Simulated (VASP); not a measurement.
# HRh (F-43m) in VASP: further runs, part 2 of 2

VASP 6.6.1. The steps go on from the part before.

## Step 7: Relaxation of cell and atoms, revPBE+dDsC

File INCAR:

```
SYSTEM = HRh
PREC = Accurate
ENCUT = 600
EDIFF = 1E-7
ISMEAR = -1
SIGMA = 0.05
LREAL = .FALSE.
LASPH = .TRUE.
NELM = 80
ALGO = Normal
ISIF = 3
LWAVE = .FALSE.
LCHARG = .FALSE.
GGA = RE
IVDW = 4
IBRION = 2
NSW = 40
EDIFFG = -0.01
```

File KPOINTS:

```
Automatic mesh
0
G
  11 11 11
  0 0 0
```

File POSCAR:

```
HRh
1.0
    0.0000000000      2.0755300000      2.0755300000
    2.0755300000      0.0000000000      2.0755300000
    2.0755300000      2.0755300000      0.0000000000
H Rh
1 1
Direct
    0.0000000000      0.0000000000      0.0000000000
    0.7500000000      0.7500000000      0.7500000000
```

Potentials or basis: VASP PAW PBE potentials, release 64 (H, Rh_pv).

Started as:

```bash
$ cat potpaw_PBE.64/H/POTCAR potpaw_PBE.64/Rh_pv/POTCAR > POTCAR
$ mpirun -np 1 vasp_std > vasp.out
```

OUTCAR:

```text
SYSTEM = HRh
   PREC = Accurate
   ENCUT = 600
   EDIFF = 1E-7
   ISMEAR = -1
   LREAL = .FALSE.
   LASPH = .TRUE.
   NELM = 80
   ISIF = 3
   GGA = RE
   IVDW = 4
   IBRION = 2
   NSW = 40
   EDIFFG = -0.01
  IVDW =   4

 ion  position               nearest neighbor table
   1  0.000  0.000  0.000-   2 1.80   2 1.80   2 1.80   2 1.80
   2  0.750  0.750  0.750-   1 1.80   1 1.80   1 1.80   1 1.80

  LATTYP: Found a face centered cubic cell.
 ALAT       =     4.1510600000

  Lattice vectors:

 A1 = (   0.0000000000,   2.0755300000,   2.0755300000)
 A2 = (   2.0755300000,   0.0000000000,   2.0755300000)
 A3 = (   2.0755300000,   2.0755300000,   0.0000000000)

Analysis of symmetry for initial positions (statically):
=====================================================================
 Subroutine PRICEL returns:
 Original cell was already a primitive cell.

 Routine SETGRP: Setting up the symmetry group for a
 face centered cubic supercell.

[... 312 lines left out ...]
  band No.  band energies     occupation
      1     -36.5822      2.00000
      2     -36.5822      2.00000
      3     -36.5822      2.00000
      4      -0.5688      2.00000
      5       6.6512      2.00000
      6       6.6512      2.00000
      7       6.6512      2.00000
      8       8.4885      2.00000
      9       8.4885      2.00000
     10      16.6840      0.00000
     11      28.4501      0.00000
     12      28.4501      0.00000
[... 331 lines left out ...]
 k-point    24 :      -0.1818    0.1818    0.0000
  band No.  band energies     occupation
      1     -36.7838      2.00000
      2     -36.6673      2.00000
      3     -36.6086      2.00000
      4       1.1799      2.00000
      5       5.7852      2.00000
      6       6.9182      2.00000
      7       7.5158      2.00000
      8       7.8633      2.00000
      9       9.4645      1.07699
     10      18.4333      0.00000
     11      22.3524      0.00000
     12      26.0739      0.00000

 [... further k-points ...]

------------------------ aborting loop because EDIFF is reached ----------------------------------------

  Hirshfeld-DOM and Hirshfeld charges and relative Volumes:
            ion         q(e)           q(e)           rel_vol
   -----------------------------------------------------------
      1     H          -0.113         -0.112          0.497
      2     Rh          0.113          0.112          1.107

  dDsC method for vdW energy calculation

  Number of pair interactions contributing to vdW energy:   91476

  Edisp (eV):   -0.86125
[... 25 lines left out ...]
  FREE ENERGIE OF THE ION-ELECTRON SYSTEM (eV)
  ---------------------------------------------------
  free  energy   TOTEN  =       -10.7962001696 eV

  energy  without entropy=      -10.7724125878  energy(sigma->0) =      -10.78430638

 reached required accuracy - stopping structural energy minimisation
```

OSZICAR:

```text
N       E                     dE             d eps       ncg     rms          rms(c)
DAV:   1     0.126156529986E+03    0.12616E+03   -0.11043E+04  1344   0.160E+03
DAV:   2    -0.881207185388E+01   -0.13497E+03   -0.12758E+03  1384   0.391E+02
DAV:   3    -0.105715720907E+02   -0.17595E+01   -0.17487E+01  1564   0.500E+01
[... 34 lines left out ...]
DAV:   2    -0.993494345537E+01    0.57901E-03   -0.15518E-03  1344   0.577E-01    0.274E-02
DAV:   3    -0.993494406707E+01   -0.61170E-06   -0.94317E-06  1380   0.355E-02    0.166E-02
DAV:   4    -0.993494783653E+01   -0.37695E-05   -0.46677E-06  1384   0.232E-02    0.193E-03
DAV:   5    -0.993494762533E+01    0.21119E-06   -0.23033E-07  1456   0.565E-03    0.102E-03
DAV:   6    -0.993494771374E+01   -0.88406E-07   -0.32328E-08   680   0.238E-03
   4 F= -.10796200E+02 E0= -.10784306E+02  d E =0.877089E-02
```

CONTCAR:

```text
HRh
   1.00000000000000
     0.0000000000000000    2.0501279178434024    2.0501279178434024
     2.0501279178434024    0.0000000000000000    2.0501279178434024
     2.0501279178434024    2.0501279178434024    0.0000000000000000
  H               Rh
     1     1
Direct
     1.0000000000000000    0.0000000000000000    0.0000000000000000
     0.7500000000000000    0.7500000000000000    0.7500000000000000

  0.00000000E+00  0.00000000E+00  0.00000000E+00
  0.00000000E+00  0.00000000E+00  0.00000000E+00
```

Run time: 21 s. Hardware: 1 thread of Intel Xeon 6975P-C (Granite Rapids), shared host; peak memory 0.16 GiB.

Results:

```
Free energy                            : -10.7962 eV
Relaxed volume                         : 8.62 Å³/atom
Relaxed cell                           : a = 2.899 Å, b = 2.899 Å, c = 2.899 Å, α = 60.00°, β = 60.00°, γ = 60.00°
Space group after relaxing (to 0.05 Å) : F-43m (No. 216)
Energy gained by relaxing              : -4.4 meV/atom
Ionic steps                            : 4
Pressure after relaxing                : 0.0 GPa
Band gap on the k mesh                 : none (metal or under the smearing width)
Hirshfeld charges                      : H -0.11; Rh +0.11 e
Dispersion energy per atom             : -0.431 eV
```

The path:
| step | energy change (eV) | largest force (eV/Å) | pressure (GPa) | volume (Å³) |
| --- | --- | --- | --- | --- |
| 1 | 0.0000 | 0.0000 | -7.34 | 17.88 |
| 2 | 0.0302 | 0.0000 | 5.27 | 16.84 |
| 3 | 0.0079 | 0.0000 | -0.30 | 17.26 |
| 4 | 0.0088 | 0.0000 | -0.01 | 17.23 |

Final structure:
```cif
data_structure
_symmetry_space_group_name_H-M 'P 1'
_symmetry_Int_Tables_number 1
_cell_length_a 2.8993
_cell_length_b 2.8993
_cell_length_c 2.8993
_cell_angle_alpha 60.000
_cell_angle_beta 60.000
_cell_angle_gamma 60.000
_cell_volume 17.23
loop_
_atom_site_label
_atom_site_type_symbol
_atom_site_fract_x
_atom_site_fract_y
_atom_site_fract_z
_atom_site_occupancy
H1 H 0.00000 0.00000 0.00000 1
Rh1 Rh 0.75000 0.75000 0.75000 1
```

Caveat: the PAW data sets were made with another functional, which shifts forces and pressure a little; pairwise dispersion overbinds metals, which lowers pressure and volume.

## Step 8: The runs side by side

```csv
level,gap on the mesh (eV),pressure (GPa),relaxed volume (Å³/atom)
revPBE,none,0.0,9.02
revPBE+D2,none,0.0,8.68
revPBE+D3,none,0.0,8.52
revPBE+D3(BJ),none,0.0,8.46
revPBE+D4,none,0.0,8.45
revPBE+dDsC,none,0.0,8.62
```

Alike in all rows: task relaxation of cell and atoms; potentials or basis VASP PAW PBE potentials, release 64 (H, Rh_pv); no spin polarisation; cell relaxed; k mesh 11 × 11 × 11; cutoff (eV) 600; smearing fermi-dirac 0.05 eV.

Caveats: the PAW data sets were made with another functional, which shifts forces and pressure a little; pairwise dispersion overbinds metals, which lowers pressure and volume (some runs); atom-pairwise D2, TS and ULG terms overbind metals (some runs).

Absolute energies hang on the potentials; compare differences alone.
